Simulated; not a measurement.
The elements of this relaxed trial crystal are hidden behind letters.

```
lattice vectors (Å)
   4.7897    0.0000    0.0000
  -2.3949    4.1480    0.0000
   0.0000    0.0000    2.7275
fractional positions
X 0.6667 0.3333 0.0000
X 0.3333 0.6667 0.0000
Z 0.0000 0.0000 0.0000
Q 0.0000 0.5000 0.5000
Q 0.5000 0.5000 0.5000
Q 0.5000 0.0000 0.5000
```

The calculation used DFT PBE, scalar-relativistic, plane waves, PAW. The final run on the 6-atom cell used 420 eV, a Γ-centred 12×12×14 mesh, 0.10 eV smearing and no spin polarisation.

```
Space group                                 : P6/mmm (No. 191)
Conventional cell                           : a = 4.790 Å, c = 2.727 Å
Volume per atom                             : 9.03 Å³
Density                                     : 7.37 g/cm³
Formation energy                            : −1.01 eV/atom
Gap on the 12×12×14 mesh of the 6-atom cell : 0 eV (a metal)
```

Energies are uncorrected and count from the elements' standard states at the same level.

Problem. X is an s-block element of period 2, Z is a d-block element of period 6 and Q is a p-block element of period 2. Which elements are they?

Solution. X = Li, Z = Hf, Q = O, so the formula is Li2HfO3. Density times volume gives a mean mass of 7.37 × 9.03/1.6605 = 40.1 u per atom, and this set has 40.1 u. Around Li lie 6 O at 1.94 Å, 5 Li at 2.73–2.77 Å and 3 Hf at 2.77 Å; around Hf lie 2 Hf at 2.73 Å, 12 O at 2.76 Å and 6 Li at 2.77 Å; O is surrounded by 4 Li at 1.94 Å, 4 O at 2.39 Å, 2 O at 2.73 Å and 4 Hf at 2.76 Å. Other sets within the hints have nearly the same mass, so mass alone doesn't settle it; this one was computed.

These runs have no spin–orbit coupling, which can matter for Hf. Symmetry constrained the relaxation, so the result can be a saddle point. Another cell of Li2HfO3 relaxed alike, in R-3m, lies 1.49 eV/atom lower, so this cell isn't the stable form at this level.

Wall times with 6 atoms in the input, where recorded: PBE single point, 2.6 s; PBE cell relaxation (4 runs), 6.6 to 55 s each. They ran on one thread of Intel Xeon Platinum 8488C (Sapphire Rapids). Launch command: `dft run input.yaml --threads 1 --pin off --max-ram 2560MiB --backend cpu --events-out ev --progress --plain --runs-dir out`. The times give a sense of scale, and aren't a controlled comparison. The hosts were shared, so the times are rough. The program was a development build.
